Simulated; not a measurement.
Molecular dynamics on a 2×2×2 supercell (16 atoms) of SnS (rocksalt), relaxed with r2SCAN. Forces come from PBE: a Langevin thermostat at fixed volume, 800 K, steps of 1.5 fs. Computed, non-magnetic; the trajectory is short and the cell small, so nothing here is a converged average. The structure comes from a prototype and may be hypothetical.

```yaml
crystal:
  lattice:
    - [0.0, 5.8071304077, 5.8071304077]
    - [5.8071304077, 0.0, 5.8071304077]
    - [5.8071304077, 5.8071304077, 0.0]
  atoms:
    - { symbol: Sn, position: [0.0, 0.0, 0.0] }
    - { symbol: S, position: [0.25, 0.25, 0.25] }
    - { symbol: Sn, position: [0.0, 0.0, 0.5] }
    - { symbol: S, position: [0.25, 0.25, 0.75] }
    - { symbol: Sn, position: [0.0, 0.5, 0.0] }
    - { symbol: S, position: [0.25, 0.75, 0.25] }
    - { symbol: Sn, position: [0.0, 0.5, 0.5] }
    - { symbol: S, position: [0.25, 0.75, 0.75] }
    - { symbol: Sn, position: [0.5, 0.0, 0.0] }
    - { symbol: S, position: [0.75, 0.25, 0.25] }
    - { symbol: Sn, position: [0.5, 0.0, 0.5] }
    - { symbol: S, position: [0.75, 0.25, 0.75] }
    - { symbol: Sn, position: [0.5, 0.5, 0.0] }
    - { symbol: S, position: [0.75, 0.75, 0.25] }
    - { symbol: Sn, position: [0.5, 0.5, 0.5] }
    - { symbol: S, position: [0.75, 0.75, 0.75] }
kpoints:
  mp_grid: { grid: [2, 2, 2] }
hamiltonian:
  xc: pbe
scf:
  occupations: { method: fermi_dirac, width: 0.069 }
md:
  ensemble: nvt_langevin
  temperature: 800
  timestep: 1.5
  n_steps: 20
  initial_velocities: maxwell_boltzmann
  seed: 9883
```

Run as `dft run input.yaml --threads 4 --pin off --max-ram 3686MiB --backend cpu --events-out ev --progress --plain --runs-dir out`. Wall time 2.2 min on 4 threads of Intel(R) Xeon(R) Processor @ 2.50GHz (Skylake/Cascade Lake), on a shared host; peak host memory 1.4 GiB.

Problem. How do temperature and energy develop?

Solution. The temperature starts at 750 K, is lowest at step 19 (491 K, 28.5 fs) and ends at 531 K. The thermostat hasn't had time to restore it. The atoms start on their lattice sites with kinetic energy alone, so much of it first passes into potential energy. By the last step the atoms have moved 0.13 Å in the root mean square, the drift of the whole cell taken out, 0.26 Å at most.
```tsv
step	t (fs)	T (K)	free energy F from step 0 (meV/atom)	kinetic energy (meV/atom)	largest force (eV/Å)
0	0	750	0.0	96.9	0.00
1	1.5	704	0.1	90.9	0.06
2	3	713	0.4	92.2	0.11
3	4.5	689	0.9	89.1	0.17
4	6	672	1.5	86.9	0.22
5	7.5	635	2.2	82.1	0.28
6	9	635	3.1	82.1	0.33
7	10.5	620	4.0	80.1	0.39
8	12	663	5.1	85.8	0.44
9	13.5	645	6.3	83.3	0.50
10	15	607	7.6	78.4	0.55
11	16.5	531	8.9	68.6	0.60
12	18	562	10.3	72.6	0.64
13	19.5	568	11.8	73.4	0.68
14	21	644	13.5	83.3	0.72
15	22.5	631	15.2	81.6	0.75
16	24	617	17.0	79.8	0.78
17	25.5	552	18.9	71.3	0.81
18	27	520	20.9	67.3	0.85
19	28.5	491	23.0	63.5	0.88
20	30	531	25.2	68.7	0.92
```

Positions (Å) and forces (eV/Å) at step 20:
```
Sn   0.095   0.006  -0.097    -0.269   0.034  -0.170
S    2.909   2.951   2.931    -0.166   0.006  -0.221
Sn   2.841   2.800  -0.005     0.093   0.361  -0.064
S    5.662   5.636   3.046     0.627   0.548  -0.390
Sn   2.824  -0.007   2.971     0.516  -0.115  -0.097
S    5.854   2.819   5.819    -0.136   0.426   0.296
Sn   5.837   2.952   2.915     0.025  -0.451   0.033
S    8.696   5.739   5.765     0.018  -0.114   0.049
Sn   0.076   2.926   2.884    -0.198   0.338  -0.159
S    2.957   5.705   5.775    -0.210   0.133   0.015
Sn   3.057   5.770   2.869    -0.745   0.066  -0.105
S    5.751   8.827   5.967     0.163  -0.365  -0.463
Sn   2.761   2.956   5.795     0.294  -0.184   0.073
S    5.755   5.854   8.735    -0.129  -0.543   0.187
Sn   5.832   5.851   5.712     0.058  -0.150   0.562
S    8.684   8.772   8.589     0.058   0.010   0.453
```
